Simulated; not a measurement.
Theory: DFT PBE, scalar-relativistic, plane waves, PAW. All cells share a 420 eV cutoff and Γ-centred k meshes spaced at most about 0.3 Å⁻¹ (2π included). No spin polarisation in the final relaxations.

Temperature and zero-point effects are left out. All come from trial cells, and lower structures may exist.

Question: Order these relaxed structures of Al₃InSb₄ by energy, lowest first, with the energy over the lowest of them.
A.

Space group P3m1 (No. 156). a = 4.457 Å, b = 4.457 Å, c = 14.704 Å, α = 90.00°, β = 90.00°, γ = 120.00°
```json
{"atom": "Al", "site": "1c", "symmetry": "3m.", "x": "0.6667", "y": "0.3333", "z": "0.2558"}
{"atom": "Al", "site": "1c", "symmetry": "3m.", "x": "0.6667", "y": "0.3333", "z": "0.7440"}
{"atom": "Al", "site": "1b", "symmetry": "3m.", "x": "0.3333", "y": "0.6667", "z": "0.5002"}
{"atom": "In", "site": "1b", "symmetry": "3m.", "x": "0.3333", "y": "0.6667", "z": "0.0019"}
{"atom": "Sb", "site": "1c", "symmetry": "3m.", "x": "0.6667", "y": "0.3333", "z": "0.4401"}
{"atom": "Sb", "site": "1c", "symmetry": "3m.", "x": "0.6667", "y": "0.3333", "z": "0.9272"}
{"atom": "Sb", "site": "1b", "symmetry": "3m.", "x": "0.3333", "y": "0.6667", "z": "0.1966"}
{"atom": "Sb", "site": "1b", "symmetry": "3m.", "x": "0.3333", "y": "0.6667", "z": "0.6844"}
```

B.

Space group I-42m (No. 121). a = 6.322 Å, b = 6.322 Å, c = 12.634 Å, α = 90.00°, β = 90.00°, γ = 90.00°
```
atom  site  symmetry       x       y       z
  Al    2b      -42m  0.5000  0.5000  0.0000
  Al    4d      -4.. 0.5000  0.0000  0.2500
  In    2a      -42m  0.0000  0.0000  0.0000
  Sb    8i       ..m  0.7390  0.7390  0.1294
```

Answer: B (0 meV/atom), A (18 meV/atom). Forms: B Al and In ordered on zinc blende sites, I-42m; A Al and In ordered on wurtzite sites, P3m1. Counting Sb atoms around Al and In (those within 1.25 times the shortest such distance or 1.15 times the sum of covalent radii): B has Al 4, In 4; A has Al 4, In 4.

Spin–orbit coupling, which can matter for Sb, is left out. With atoms moved at random, I-42m came back. Other cells relaxed within their symmetry can be saddle points. Some types were kept out of the candidates beforehand, so the set may lack a known form.

Run times: of two of the runs behind this (PBE cell relaxation; inputs of 8 atoms), the shorter took 59 s of wall time and the longer 2.2 min, on one thread of AMD EPYC 9R45 (Zen 5). Launch command: `dft run input.yaml --threads 1 --pin off --max-ram 2560MiB --backend cpu --events-out ev --progress --plain --runs-dir out`. The hosts were shared with other jobs. The program was a development build.
